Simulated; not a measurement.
## Relaxing beryllium (omega (AlB2-type))

Method: DFT, RPBE, plane waves (420 eV) with PAW, scalar-relativistic. (PAW data from PBE, frozen cores regenerated.)

k-point mesh 10×10×14, Fermi-Dirac smearing 0.1 eV, no spin polarisation. Cell and atoms relax.

Starting structure:

```yaml
crystal:
  lattice:
    - [3.5790237631, 0.0, 0.0]
    - [-1.7895118815, 3.0995254996, 0.0]
    - [0.0, 0.0, 2.1939415668]
  atoms:
    - { symbol: Be, position: [0.0, 0.0, 0.0] }
    - { symbol: Be, position: [0.3333333333, 0.6666666667, 0.5] }
    - { symbol: Be, position: [0.6666666667, 0.3333333333, 0.5] }
hamiltonian:
  xc: rpbe
  pseudopotentials:
    kind: paw
    paw:
      Be: "pseudopotentials/Be.paw"
basis:
  ecutwfc: 420
  fft_grid_basis: typed
kpoints:
  mp_grid: { grid: [10, 10, 14], shift: [0, 0, 0] }
magnetization:
  spin_polarized: false
scf:
  occupations: { method: fermi_dirac, width: 0.1 }
relax:
  max_steps: 60
  f_tol: 0.01
  cell: {}
```

Task: What cell does the relaxation end in?

Result: P6/mmm with a = 3.599 Å, c = 2.216 Å (c/a = 0.616); 8.29 Å³ per atom against 8.11 at the start (2.2 %).

Task: How much energy does the relaxation gain?

Result: 1.4 meV per atom.

Path of the relaxation (the plane waves are chosen anew near the end, which can shift the energy a little):

```
step  E − E(final) (meV/atom)  V (Å³/atom)  P (GPa)  max force (eV/Å)
   0                     1.36        8.113     2.38             0.000
   1                     0.31        8.209     1.05             0.000
   2                     0.06        8.287     0.02             0.000
   3                     0.06        8.289     0.00             0.000
   4                     0.00        8.289     0.01             0.000
```

Run time: the RPBE relaxation behind this (3 atoms in its input) took 2.5 s on 2 threads of Intel Xeon 6975P-C (Granite Rapids). The host was shared, so the time is rough. The program was a development build.
